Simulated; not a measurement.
SnS2, 3R-MoS2 type, relaxed with r2SCAN+rVV10, was run in a PAW code under altered settings. All numbers are computed, without spin polarisation but where a row says otherwise.

```yaml
crystal:
  lattice:
    - [1.78954, 1.03319, 6.08114]
    - [-1.78954, 1.03319, 6.08114]
    - [0.00000, -2.06638, 6.08114]
  atoms:
    - { symbol: Sn, position: [0.00000, 0.00000, 0.00000] }
    - { symbol: S, position: [0.42113, 0.42113, 0.42113] }
    - { symbol: S, position: [0.24553, 0.24553, 0.24553] }
```

The base run's other keys:
```yaml
kpoints:
  mp_grid: { grid: [4, 4, 4] }
hamiltonian:
  xc: hse06
scf:
  occupations: { method: fixed }
  n_extra_bands: 4
```

It takes 17 iterations with 1293 plane waves at 420 eV and 13 k points, and leaves a mean stress of +0.05 GPa. The gap over this mesh is 1.451 eV.

Outcomes, with energy and stress as changes against the base:
```csv
setting,outcome,ΔF (meV/atom),Δ mean stress (GPa),gap on the mesh (eV),iterations
"PBE hybrid, exx coeff 0.75, unscreened",converged,–,-6.7,5.300,25
"PBE hybrid, exx coeff 0.35, omega 0.5 1/Å",converged,–,+0.2,1.165,17
"PBE hybrid, exx coeff 0.15, omega 0.1 1/Å",converged,–,+1.2,1.295,15
hamiltonian.xc: r2scan50 (cutoff then 500 eV),converged,–,-3.5,3.687,20
scf.occupations: cold 0.2,converged,0.0,0.0,1.451,16
```
A dash marks a value that wasn't obtained or can't be compared. Stress is positive in compression.

- PBE hybrid, exx coeff 0.75, unscreened. That is 75 % exact exchange, at all ranges, against HSE06's 25 % screened at 0.208 1/Å. The mean stress moves by -6.7 GPa and the gap on the mesh by +3.849 eV (to 5.300). Totals of different functionals aren't comparable.
- PBE hybrid, exx coeff 0.35, omega 0.5 1/Å. That is 35 % exact exchange, screened with ω = 0.5 1/Å, against HSE06's 25 % screened at 0.208 1/Å. The mean stress moves by +0.2 GPa and the gap on the mesh by -0.287 eV (to 1.165). Totals of different functionals aren't comparable.
- PBE hybrid, exx coeff 0.15, omega 0.1 1/Å. That is 15 % exact exchange, screened with ω = 0.1 1/Å, against HSE06's 25 % screened at 0.208 1/Å. The mean stress moves by +1.2 GPa and the gap on the mesh by -0.156 eV (to 1.295). Totals of different functionals aren't comparable. The program warns that on this mesh the truncation of the exchange isn't bounded, so part of the change can be an error of the mesh.
- hamiltonian.xc: r2scan50. The cutoff follows the functional, from 420 to 500 eV. The mean stress moves by -3.5 GPa and the gap on the mesh by +2.236 eV (to 3.687). It's another functional on the same cell, so totals aren't comparable.

Within 1 meV an atom, 0.1 GPa and 0.005 eV of the base stay: scf.occupations: cold 0.2.

No spin-orbit coupling is included; it can move band edges with weight on the heavy atoms by tenths of an eV.

The stress of a hybrid is loosely converged in these runs.

The meshes of the hybrids are coarse, so their gaps aren't converged to the digits shown.

Cost: 6 timed runs behind this (inputs of 3 atoms) took 13 to 26 s of wall time each (median 15 s), on 4 threads (processor not recorded). For example: HSE06 single point, 15 s. Launch command: `dft run input.yaml --threads 4 --pin off --max-ram 3686MiB --backend cpu --events-out ev --progress --plain --runs-dir out`. The program was a development build.
